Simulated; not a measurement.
## W started on a Ga site in wurtzite GaN, 96 atoms, charge +3

All numbers come from an electronic-structure code (PAW, plane waves, no spin–orbit coupling) at the single k point (¼, ¼, ¼) without its symmetry partners. The atoms were relaxed with PBEsol in a fixed cell; other functionals are single points on those atoms unless said otherwise. The valence top and gap of the host come from its small cell on a dense mesh, with the band extrema sought between the mesh points, lined up by the mean potential, PBEsol gap 1.87 eV, HSE06 gap 3.19 eV. The charge correction uses an assumed dielectric constant of 9.5.

Cell: a = 9.548 Å, b = 11.025 Å, c = 10.371 Å, α = 90.00°, β = 90.00°, γ = 90.00°.

Nearest atoms after relaxation, from the placed atom (for vacancies from the middle of the vacant sites): N at 1.87 Å, N at 1.88 Å, N at 1.88 Å, N at 1.88 Å, N at 3.20 Å, Ga at 3.25 Å, Ga at 3.25 Å, Ga at 3.25 Å.

Chemical potentials μ are those of reference phases of the elements at zero temperature by the same functional (the usual solids, diamond for C, grey Sn, and the molecules H2, N2, O2, F2, Cl2, Br2 and S8).

| functional | E(defect) − E(host) − Σ nμ + q·E_VBM (eV) | monopole (eV) | alignment (eV) | formation energy at E_F = VBM (eV) | moment (μB) | wall time, shared host |
| --- | --- | --- | --- | --- | --- | --- |
| PBEsol | -2.50 | 1.87 | 0.11 | -0.52 | 0 (no spin) | 6.4 s on NVIDIA GB200 (relaxation) |
| HSE06 | -4.39 | 1.87 | 0.19 | -2.33 | 0 (no spin) | 38 s on NVIDIA GB200 |

HSE06 one-electron levels near the gap (the ten most localised at most), from the host's valence top, not corrected for the charge's images:

```csv
level (eV),spin,filling,atoms sharing it,element of the atom with most weight
-0.13,both,2.00,48.0,spread
-0.04,both,2.00,45.9,spread
2.98,both,0.00,3.9,W
3.00,both,0.00,3.9,W
```

All elements are taken at their own reference at once; growth conditions shift these energies, within the limits that competing phases set.

The runs had no spin; a d shell or close levels can favour a state with a moment.

One k point and a cell of this size can leave errors of several tenths of an eV in such numbers.
